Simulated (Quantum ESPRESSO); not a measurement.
# CaO (Lime): zone-centre phonons, part 3 of 5

Which modes does CaO (Lime) have at the zone centre?

Quantum ESPRESSO 7.5; DFT PBE, scalar-relativistic, plane waves, GBRV ultrasoft pseudopotentials.

So far. Step 5 (Zone-centre response): The acoustic modes at Γ come out as far as 1.3 cm⁻¹ from zero, where they should vanish, a small numerical error; the Born charges miss their sum rule by 0.0014 e, which is good. Step 6 (Zone-centre analysis): The rule moves no optical mode by more than 0.1 cm⁻¹.

**7. A frozen mode**

The atoms are moved along one mode, by 0.015 Å at most in any Cartesian component, and the restoring forces give its frequency without the response code: a check of the response kernel of this functional.

Input file frozen.in:

```
&CONTROL
  calculation = 'scf'
  prefix      = 'x'
  outdir      = './tmp'
  pseudo_dir  = './pseudo'
  tprnfor     = .true.
/
&SYSTEM
  ibrav       = 2
  celldm(1)   = 9.13074908
  nat         = 2
  ntyp        = 2
  ecutwfc     = 55.0
  ecutrho     = 440.0
  occupations = 'fixed'
  nbnd        = 10
/
&ELECTRONS
  conv_thr         = 1.0d-11
  mixing_beta      = 0.7
  electron_maxstep = 100
/
ATOMIC_SPECIES
 Ca     40.0780  Ca.upf
 O      15.9990  O.upf
ATOMIC_POSITIONS crystal
 Ca     0.001239189  -0.001239189  -0.001239189
 O      0.496895557   0.503104443   0.503104443
K_POINTS automatic
 8 8 8 0 0 0
```

Launch:

```
$ OMP_NUM_THREADS=1 mpirun -n 4 pw.x -nk 4 -in frozen.in > frozen.out
```

The log of the run:

```text
[banners, grids, parts of the stress and lines that vanish by symmetry left out]
[banner, memory and clock lines left out]
Program PWSCF v.7.5

     G-vector sticks info

     bravais-lattice index     =            2
     lattice parameter (alat)  =       9.1307  a.u.
     unit-cell volume          =     190.3090 (a.u.)^3
     number of atoms/cell      =            2
     number of atomic types    =            2
     number of electrons       =        16.00
     number of Kohn-Sham states=           10
     kinetic-energy cutoff     =      55.0000  Ry
     charge density cutoff     =     440.0000  Ry
     scf convergence threshold =      1.0E-11
     mixing beta               =       0.7000
     number of iterations used =            8  plain     mixing
     Exchange-correlation= SLA  PW   PBE  PBE
                           (   1   4   3   4   0   0   0)

     celldm(1)=   9.130749  celldm(2)=   0.000000  celldm(3)=   0.000000
     celldm(4)=   0.000000  celldm(5)=   0.000000  celldm(6)=   0.000000

     crystal axes: (cart. coord. in units of alat)
               a(1) = (  -0.500000   0.000000   0.500000 )
               a(2) = (   0.000000   0.500000   0.500000 )
               a(3) = (  -0.500000   0.500000   0.000000 )

     reciprocal axes: (cart. coord. in units 2 pi/alat)
               b(1) = ( -1.000000 -1.000000  1.000000 )
               b(2) = (  1.000000  1.000000  1.000000 )
               b(3) = ( -1.000000  1.000000 -1.000000 )

     PseudoPot. # 1 for Ca read from file:
     ./pseudo/Ca.upf
     Pseudo is Ultrasoft + core correction, Zval = 10.0
     Using radial grid of  845 points,  6 beta functions with:
                l(1) =   0
                l(2) =   0
                l(3) =   1
                l(4) =   1
                l(5) =   2
                l(6) =   2
     Q(r) pseudized with  8 coefficients,  rinner =    1.500   1.500   1.500
                                                       1.500   1.500

     PseudoPot. # 2 for O  read from file:
     ./pseudo/O.upf
     Pseudo is Ultrasoft + core correction, Zval =  6.0
     Using radial grid of  737 points,  5 beta functions with:
                l(1) =   0
                l(2) =   0
                l(3) =   1
                l(4) =   1
                l(5) =   2
     Q(r) pseudized with  8 coefficients,  rinner =    0.900   0.900   0.900
                                                       0.900   0.900

     atomic species   valence    mass     pseudopotential
     Ca               10.00    40.07800     Ca( 1.00)
     O                 6.00    15.99900     O ( 1.00)

      8 Sym. Ops. (no inversion) found

   Cartesian axes

     site n.     atom                  positions (alat units)
         1        Ca     tau(   1) = (   0.0000000  -0.0012392   0.0000000  )
         2        O      tau(   2) = (  -0.5000000   0.5031044   0.5000000  )

     number of k points=    59
                       cart. coord. in units 2pi/alat
        k(    1) = (   0.0000000   0.0000000   0.0000000), wk =   0.0039062
        k(    2) = (  -0.1250000   0.1250000  -0.1250000), wk =   0.0312500
        k(    3) = (  -0.2500000   0.2500000  -0.2500000), wk =   0.0312500
        [... further k-points left out ...]

     Dense  grid:    29627 G-vectors     FFT dimensions: (  45,  45,  45)

     Smooth grid:    10489 G-vectors     FFT dimensions: (  32,  32,  32)

     Check: negative core charge=   -0.000002

     Initial potential from superposition of free atoms

     starting charge      15.9945, renormalised to      16.0000
     Starting wfcs are   14 randomized atomic wfcs

     per-process dynamical memory:    35.1 Mb

     Self-consistent Calculation

     iteration #  1     ecut=    55.00 Ry     beta= 0.70
     Davidson diagonalization with overlap
     ethr =  1.00E-02,  avg # of iterations =  2.0

     total energy              =    -107.25996483 Ry
     estimated scf accuracy    <       0.50024591 Ry

     iteration #  2     ecut=    55.00 Ry     beta= 0.70
     Davidson diagonalization with overlap
     ethr =  3.13E-03,  avg # of iterations =  3.9

     total energy              =    -107.22466331 Ry
     estimated scf accuracy    <       1.50294855 Ry

     iteration #  3     ecut=    55.00 Ry     beta= 0.70
     Davidson diagonalization with overlap
     ethr =  3.13E-03,  avg # of iterations =  3.0

     total energy              =    -107.51307514 Ry
     estimated scf accuracy    <       0.00958642 Ry

     iteration #  4     ecut=    55.00 Ry     beta= 0.70
     Davidson diagonalization with overlap
     ethr =  5.99E-05,  avg # of iterations =  2.8

     total energy              =    -107.51366396 Ry
     estimated scf accuracy    <       0.00324072 Ry

     iteration #  5     ecut=    55.00 Ry     beta= 0.70
     Davidson diagonalization with overlap
     ethr =  2.03E-05,  avg # of iterations =  2.1

     total energy              =    -107.51429590 Ry
     estimated scf accuracy    <       0.00002348 Ry

     iteration #  6     ecut=    55.00 Ry     beta= 0.70
     Davidson diagonalization with overlap
     ethr =  1.47E-07,  avg # of iterations =  4.4

     total energy              =    -107.51430806 Ry
     estimated scf accuracy    <       0.00000478 Ry

     iteration #  7     ecut=    55.00 Ry     beta= 0.70
     Davidson diagonalization with overlap
     ethr =  2.99E-08,  avg # of iterations =  2.0

     total energy              =    -107.51430878 Ry
     estimated scf accuracy    <       0.00000030 Ry

     iteration #  8     ecut=    55.00 Ry     beta= 0.70
     Davidson diagonalization with overlap
     ethr =  1.86E-09,  avg # of iterations =  3.4

     total energy              =    -107.51430888 Ry
     estimated scf accuracy    <       0.00000038 Ry

     iteration #  9     ecut=    55.00 Ry     beta= 0.70
     Davidson diagonalization with overlap
     ethr =  1.86E-09,  avg # of iterations =  1.0

     total energy              =    -107.51430882 Ry
     estimated scf accuracy    <       0.00000015 Ry

     iteration # 10     ecut=    55.00 Ry     beta= 0.70
     Davidson diagonalization with overlap
     ethr =  9.36E-10,  avg # of iterations =  2.0

     total energy              =    -107.51430886 Ry
     estimated scf accuracy    <          2.8E-09 Ry

     iteration # 11     ecut=    55.00 Ry     beta= 0.70
     Davidson diagonalization with overlap
     ethr =  1.72E-11,  avg # of iterations =  3.2

     total energy              =    -107.51430886 Ry
     estimated scf accuracy    <          1.2E-09 Ry

     iteration # 12     ecut=    55.00 Ry     beta= 0.70
     Davidson diagonalization with overlap
     ethr =  7.22E-12,  avg # of iterations =  2.0

     End of self-consistent calculation

          k = 0.0000 0.0000 0.0000 (  1363 PWs)   bands (ev):

   -30.1018 -10.8761 -10.8756 -10.8756  -7.8384   7.6051   7.6052   7.6052
    12.2289  13.8130

          k =-0.1250 0.1250-0.1250 (  1315 PWs)   bands (ev):

   -30.0880 -11.0675 -10.8833 -10.8832  -7.6359   7.0793   7.4033   7.4041
    12.9064  13.7693

     [... levels at further k-points left out ...]

     highest occupied, lowest unoccupied level (ev):     7.6052   11.2720

!    total energy              =    -107.51430886 Ry
     estimated scf accuracy    <          1.4E-12 Ry

     The total energy is the sum of the following terms:
     one-electron contribution =     -26.63434319 Ry
     hartree contribution      =      21.11688882 Ry
     xc contribution           =     -19.38696019 Ry
     ewald contribution        =     -82.60989430 Ry

     convergence has been achieved in  12 iterations

     Forces acting on atoms (cartesian axes, Ry/au):

     atom    1 type  1   force =    -0.00000000    0.00225271   -0.00000000
     atom    2 type  2   force =     0.00000000   -0.00225271    0.00000000

     Total force =     0.003186     Total SCF correction =     0.000000

     XML data file, charge density, pseudopotentials, collected wavefunctions
```

The job ended after 5 s (4 MPI ranks of Arm Neoverse V1, shared host).

This step gave:

| Property | Result |
| --- | --- |
| gap on the k-mesh | 3.667 eV |
| frequency from the forces | 256.2 cm⁻¹ |
| frequency from linear response | 255.8 cm⁻¹ |

The forces give 256.2 cm⁻¹ against 255.8 cm⁻¹ from linear response after the sum rule.

**8. Modes along a direction of q (1 0 0)**

A longitudinal polar mode sets up a macroscopic field that stiffens it; the term hangs on the direction from which q goes to zero.

Input file dynmat.in:

```
&INPUT
  fildyn = 'g.dyn'
  asr    = 'simple'
  fileig = 'dynmat.eig'
  q(1)   = 1.0
  q(2)   = 0.0
  q(3)   = 0.0
/
```

Launch:

```
$ dynmat.x -in dynmat.in > dynmat.out
```

The log of the run:

```text
[banner, memory and clock lines left out]
Program DYNMAT v.7.5

     Reading Dynamical Matrix from file g.dyn
     ...Force constants read
     ...epsilon and Z* read

     Polarizability (A^3 units)
     multiply by 0.519372 for Clausius-Mossotti correction
         6.230247    0.000000    0.000000
         0.000000    6.230247    0.000000
         0.000000   -0.000000    6.230247

     IR activities are in (D/A)^2/amu units

# mode   [cm-1]    [THz]      IR
    1      0.00    0.0000    0.0000
    2      0.00    0.0000    0.0000
    3      0.00    0.0000    0.0000
    4    255.78    7.6680   11.1599
    5    255.78    7.6680   11.1599
    6    537.52   16.1145   11.1599
```

Wall time 0.47 s (1 thread).

Numbers from this step:

- highest mode moved by the LO-TO term: 537.5 cm⁻¹

Zone-centre frequencies as printed; negative means imaginary. Modes:

```tsv
mode	frequency (cm⁻¹)
1	0
2	0
3	0
4	255.8
5	255.8
6	537.5
```

The field moves one mode, from 256 to 538 cm⁻¹; the others stay.

**9. Self-consistent run for the response, volume × 0.94**

Bonds stiffen under compression, so frequencies follow the volume; the atoms are not relaxed anew.

Input file scf.in:

```
&CONTROL
  calculation = 'scf'
  prefix      = 'x'
  outdir      = './tmp'
  pseudo_dir  = './pseudo'
  tprnfor     = .true.
  tstress     = .true.
/
&SYSTEM
  ibrav       = 2
  celldm(1)   = 8.94435496
  nat         = 2
  ntyp        = 2
  ecutwfc     = 55.0
  ecutrho     = 440.0
  occupations = 'fixed'
  nbnd        = 10
/
&ELECTRONS
  conv_thr         = 1.0d-12
  mixing_beta      = 0.7
  electron_maxstep = 100
/
ATOMIC_SPECIES
 Ca     40.0780  Ca.upf
 O      15.9990  O.upf
ATOMIC_POSITIONS crystal
 Ca     0.000000000   0.000000000   0.000000000
 O      0.500000000   0.500000000   0.500000000
K_POINTS automatic
 8 8 8 0 0 0
```

Launch:

```
$ OMP_NUM_THREADS=1 mpirun -n 4 pw.x -nk 4 -in scf.in > scf.out
```

The log of the run:

```text
[banners, grids, parts of the stress and lines that vanish by symmetry left out]
[banner, memory and clock lines left out]
Program PWSCF v.7.5

[...]
kinetic-energy cutoff     =      55.0000  Ry
     charge density cutoff     =     440.0000  Ry
     scf convergence threshold =      1.0E-12
[...]
Exchange-correlation= SLA  PW   PBE  PBE
                           (   1   4   3   4   0   0   0)
[...]
48 Sym. Ops., with inversion, found
[...]
number of k points=    29
[...]
End of self-consistent calculation
[...]
highest occupied, lowest unoccupied level (ev):     8.3065   11.9519
!    total energy              =    -107.51159289 Ry
[...]
convergence has been achieved in  15 iterations
[...]
atom    1 type  1   force =     0.00000000    0.00000000   -0.00000000
     atom    2 type  2   force =     0.00000000   -0.00000000    0.00000000
     Total force =     0.000000     Total SCF correction =     0.000000
[...]
total   stress  (Ry/bohr**3)                   (kbar)     P=       73.69
[...]
XML data file, charge density, pseudopotentials, collected wavefunctions
```

The job ended after 5 s (4 MPI ranks).

This step gave:

- volume per atom: 13.25 Å³
- pressure: 7.369 GPa
- gap on the k-mesh: 3.645 eV

[end of part 3 of 5]

[Host names and launcher messages were left out of these logs when they were recorded.]

[Logs are printed without paths, hosts, clocks, repeated set-up lines and the standing remarks that a program may print on its own settings, such as how far it seeks lower states.]

[Hosts, paths, dates, database ids (printed as entryN), source tags and the programs' standing remarks are cut or masked in the printed files.]
